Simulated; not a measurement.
# KEuS2: the cost of one run

Method: DFT PBE+U (U_eff = 7 eV on Eu 4f), scalar-relativistic, plane waves, PAW.

3 further runs of the same task are left out: 3 set aside as unsound or not needed.

## Step 1: The structure to begin with

The structure is trigonal, space group R-3m (No. 166). The conventional cell has a = 4.130 Å, b = 4.130 Å, c = 21.487 Å, α = 90.00°, β = 90.00°, γ = 120.00°. K (site symmetry -3m) is surrounded by 6 S at 3.18 Å. Eu (site symmetry -3m) is surrounded by 6 S at 2.80 Å. S (site symmetry 3m) is surrounded by 3 Eu at 2.80 Å and 3 K at 3.18 Å.

Coordinates:

```cif
data_structure
_symmetry_space_group_name_H-M 'R-3m:H'
_symmetry_Int_Tables_number 166
_cell_length_a 4.1298
_cell_length_b 4.1298
_cell_length_c 21.4873
_cell_angle_alpha 90.000
_cell_angle_beta 90.000
_cell_angle_gamma 120.000
_cell_volume 317.38
loop_
_atom_site_label
_atom_site_type_symbol
_atom_site_symmetry_multiplicity
_atom_site_Wyckoff_symbol
_atom_site_fract_x
_atom_site_fract_y
_atom_site_fract_z
_atom_site_occupancy
K1 K 3 b 0.66667 0.33333 0.83333 1
Eu1 Eu 3 a 0.00000 0.00000 0.00000 1
S1 S 6 c 0.33333 0.66667 0.93148 1
```

Origin of the cell: volume kept, shape and atoms relaxed. At PBE+U (U_eff = 7 eV on Eu 4f), an earlier run found 1.50 GPa for this cell of 26.448 Å³/atom (8×8×8 mesh), gap on the mesh 0.25 eV, spin moments in the atoms' spheres Eu 6.11; S -0.09 μB.

## Step 2: Bands on a fine mesh

Input file input.yaml:

```yaml
crystal:
  lattice:
    - [2.0649088238, 1.1921756653, 7.1624308871]
    - [-2.0649088238, 1.1921756653, 7.1624308871]
    - [0.0, -2.3843513305, 7.1624308871]
  atoms:
    - { symbol: K, position: [0.5, 0.5, 0.5] }
    - { symbol: Eu, position: [0.0, 0.0, 0.0], spin: 6.72 }
    - { symbol: S, position: [0.2648181687, 0.2648181687, 0.2648181687] }
    - { symbol: S, position: [0.7351818313, 0.7351818313, 0.7351818313] }
basis:
  ecutwfc: 420
  ecutrho_ratio: 4
kpoints:
  mp_grid: { grid: [8, 8, 8] }
hamiltonian:
  xc: pbe
  hubbard: { sites: [{ species: Eu, l: f, u_eff: 7.0 }] }
scf:
  occupations: { method: gaussian, width: 0.05 }
  lower_state_search: "off"
output:
  forces: true
  stress: true
  eigenvalues: true
  populations: true
  hubbard: { sites: [{ species: Eu, l: f }] }
  eigenstates:
    nscf_kmesh: { grid: [12, 12, 12] }
    de_dk: true
    e_range: [-2.5, 2.75286360129]
  write_density: true
  write_potential: true
  elf: true
  volumetric_format: npy
magnetization:
  spin_polarized: true
checkpoint:
  read: start.run
  write: ck
  compress: false
  write_wavefunctions: false
  write_every: 100000
```

The run starts from a saved state of the same cell, the folder start.run.

Run with:

```sh
dft run input.yaml --threads 4 --pin off --max-ram 9216MiB --backend cpu --events-out ev --progress --plain --runs-dir out
```

**Question.** How long does this run take on 4 threads of Intel Xeon 6975P-C (Granite Rapids), shared host, and how much memory does it need?

About 8.5 s, with a peak of 1.2 GiB.
